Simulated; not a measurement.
**ZrO2 at a changed volume: ⁹¹Zr nuclear quadrupole resonance**

Cell: a refined structure from the COD, relaxed with PBE at fixed cell and then changed (volume scaled by 0.94, ions relaxed).

```cif
data_ZrO2
_symmetry_space_group_name_H-M 'P4_2/nmc:1'
_symmetry_Int_Tables_number 137
_cell_length_a 3.5227
_cell_length_b 3.5227
_cell_length_c 5.0713
_cell_angle_alpha 90.000
_cell_angle_beta 90.000
_cell_angle_gamma 90.000
loop_
_atom_site_label
_atom_site_type_symbol
_atom_site_symmetry_multiplicity
_atom_site_Wyckoff_symbol
_atom_site_fract_x
_atom_site_fract_y
_atom_site_fract_z
Zr Zr 2 a 0.0000 0.0000 0.0000
O O 4 d 0.0000 0.5000 0.2143
```

One atom of each set is listed.

Level of theory: DFT, PBE, plane waves and PAW, scalar-relativistic, 420 eV cutoff, Γ-centred 8×8×6 k-points, Fermi–Dirac smearing 0.02 eV.

⁹¹Zr: I = 5/2, Q = -176.0 mb (year-2017 value). Static lattice, zero field.

Problem. At which frequencies do the ⁹¹Zr NQR lines lie?

Solution. For I = 5/2 and η = 0 the lines are 3|C_Q|/20 and twice that; η pulls their ratio below 2.

```csv
site,atoms,V_zz (10²¹ V/m²),C_Q (MHz),η,line frequencies (MHz)
Zr,2,2.63,-11.2,0.00,"1.68, 3.36"
```

An axis of threefold or higher order runs through Zr, so V_zz lies along it and η is zero.

Without spin–orbit coupling (the program notes it for Zr) the gradients can shift by some per cent, and by up to a factor of two, as the program warns. At this changed cell the PBE pressure is 20 GPa.

The relaxation (4 steps) took 13 s of wall time (13 s of CPU time) and 0.5 GiB at its peak, on 1 thread of Intel Xeon 6975P-C (Granite Rapids) (x86_64; 16 cores open to the job, memory cap 3.0 GiB, no GPU), a shared host with a load of 0.6 a core.
